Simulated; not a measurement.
The system is HgS.

```
Hg S
1.0
     3.84237    0.00000    0.00000
    -1.92118    3.32759    0.00000
     0.00000    0.00000    3.49178
Hg S
1 1
Direct
  0.00000 0.00000 0.00000
  0.33333 0.66667 0.50000
```

The cell was built by a generator and needn't be a form met in nature.

* Program: an electronic-structure code
* Task: relaxation of cell and atoms
* Functional: HSEsol
* Potentials or basis: built-in PAW
* Cutoff: 420 eV (not typed: the program's choice for these potentials)
* k mesh: 4 × 4 × 4
* Occupations: fermi-dirac, width 0.05 eV
* Spin: no spin polarisation

At the start: volume 22.32 Å³/atom.

**Question.** Where does the relaxation end?

**Answer.** It ends after 5 steps and the volume is 20.85 Å³/atom (-6.6 %); space group P-6m2 (No. 187, to 0.05 Å).

Step by step:
| step | energy change (eV) | largest force (eV/Å) | volume (Å³) |
| --- | --- | --- | --- |
| 1 | 0.0000 | 0.0000 | 44.65 |
| 2 | -0.0574 | 0.0000 | 40.89 |
| 3 | -0.0613 | 0.0000 | 41.84 |
| 4 | -0.0615 | 0.0000 | 41.70 |
| 5 | -0.0602 | 0.0000 | 41.70 |

Final structure:
```cif
data_structure
_symmetry_space_group_name_H-M 'P 1'
_symmetry_Int_Tables_number 1
_cell_length_a 3.7924
_cell_length_b 3.7924
_cell_length_c 3.3480
_cell_angle_alpha 90.000
_cell_angle_beta 90.000
_cell_angle_gamma 120.000
_cell_volume 41.70
loop_
_atom_site_label
_atom_site_type_symbol
_atom_site_fract_x
_atom_site_fract_y
_atom_site_fract_z
_atom_site_occupancy
Hg1 Hg 0.00000 0.00000 0.00000 1
S1 S 0.33333 0.66667 0.50000 1
```

Caveat: the k mesh is coarse (spacing up to 0.47 Å⁻¹), so the values aren't converged, least of all with exact exchange; the plane-wave basis is chosen anew once the cell has moved, so the energies of steps on either side of that aren't comparable; the PAW data sets come from PBE, with cores solved anew for the run's functional, which leaves a small shift of forces and pressure.

Cost: the HSEsol cell relaxation behind this (2 atoms in its input) took 44 s on one NVIDIA H100 GPU, with 2 threads of AMD EPYC 7R13 (Zen 3). The host was shared, so the time is rough. The program was a development build.
